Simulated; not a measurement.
Y started on a Hf site in monoclinic HfO2, 96 atoms, charge −1 (first site at 0.639, 0.521, 0.604 in fractions of the cell)

All numbers come from an electronic-structure code (PAW, plane waves, no spin–orbit coupling) at the single k point (¼, ¼, ¼) without its symmetry partners. The atoms were relaxed with PBEsol in a fixed cell; other functionals are single points on those atoms unless said otherwise. The valence top and gap of the host come from its small cell on a dense mesh, with the band extrema sought between the mesh points, lined up by the mean potential, PBEsol gap 3.97 eV, HSE06 (atoms relaxed with HSE06) gap 5.67 eV. The charge correction uses an assumed dielectric constant of 18.

Cell: a = 10.192 Å, b = 10.353 Å, c = 10.541 Å, α = 90.00°, β = 99.61°, γ = 90.00°.

Nearest atoms after relaxation, from the placed atom (for vacancies from the middle of the vacant sites): O at 2.16 Å, O at 2.16 Å, O at 2.23 Å, O at 2.27 Å, O at 2.29 Å, O at 2.31 Å, O at 2.33 Å, Hf at 3.32 Å.

Chemical potentials μ are those of reference phases of the elements at zero temperature by the same functional (the usual solids, diamond for C, grey Sn, and the molecules H2, N2, O2, F2, Cl2, Br2 and S8).

```tsv
functional	E(defect) − E(host) − Σ nμ + q·E_VBM (eV)	monopole (eV)	alignment (eV)	formation energy at E_F = VBM (eV)	moment (μB)	wall time, shared host
PBEsol	2.39	0.11	0.12	2.62	0 (no spin)	6.3 s on NVIDIA GB200 (relaxation)
```

(1) Estimate the formation energy and moment that HSE06 (atoms relaxed with HSE06) gives on these atoms.

HSE06 (atoms relaxed with HSE06) one-electron levels near the gap (the ten most localised at most), from the host's valence top, not corrected for the charge's images:

| level (eV) | spin | filling | atoms sharing it | element of the atom with most weight |
| --- | --- | --- | --- | --- |
| -0.15 | both | 2.00 | 26.1 | O |
| -0.10 | both | 2.00 | 25.3 | O |
| 5.93 | both | 0.00 | 57.2 | spread |

All elements are taken at their own reference at once; growth conditions shift these energies, within the limits that competing phases set.

One k point and a cell of this size can leave errors of several tenths of an eV in such numbers.

Answers

(1) 3.81 eV at E_F = VBM (3.57 eV before the monopole term 0.11 eV and the alignment 0.13 eV), moment 0 (no spin).
